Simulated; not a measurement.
Structures of Be3P2: which is lowest?

Plane-wave DFT with scalar-relativistic PAW potentials, cutoff 420 eV, Γ-centred meshes chosen by cell and gap, Gaussian smearing with energies taken to zero width. Every cell was relaxed (cell and atoms) in a run of its own, within the symmetry of its start. Functional: PBE.

Relaxed structures (starts from databases or built by putting these elements on another compound's sites):
A. P-3m1, 5 atoms in the computed cell, a = 3.492 Å, c = 5.733 Å; sites (symmetry × multiplicity) Be -3m. × 1 + 3m. × 2, P 3m. × 2; start: built
B. R-3c, 10 atoms in the computed cell, a = 5.589 Å, c = 13.775 Å; sites (symmetry × multiplicity) Be .2 × 18, P 3. × 12; start: built
C. P4/mbm, 10 atoms in the computed cell, a = 6.118 Å, c = 3.136 Å; sites (symmetry × multiplicity) Be 4/m.. × 2 + m.2m × 4, P m.2m × 4; start: built

Question: Rank them by energy. Could pressure change the order?

Answer:
```csv
structure,group,E − E(lowest) (meV/atom),V (Å³/atom),gap on mesh (eV)
A,P-3m1,0.0,12.11,0.00
B,R-3c,40,12.42,0.00
C,P4/mbm,429,11.74,0.00
```

A is lowest, 40 meV/atom under B. C is denser by 0.37 Å³/atom, so pressure favours it: ΔE/ΔV, with ΔE in eV and 1 eV/Å³ = 160.2 GPa, gives about 185 GPa for equal enthalpy if both cells were rigid; at such pressures compression changes ΔV much, so this is a scale only. Other structures may lie lower than all of these, and vibrations aren't counted.

Timing: 3 timed runs behind this (PBE cell relaxation; inputs of 5 to 10 atoms) took 48 s to 2.3 min of wall time each, on one thread of Arm Neoverse V2 or Intel Xeon Platinum 8259CL (Skylake/Cascade Lake). Launch command: `dft run input.yaml --threads 1 --pin off --max-ram 2560MiB --backend cpu --events-out ev --progress --plain --runs-dir out`. The hosts were shared, so the times are rough. The program was a development build.
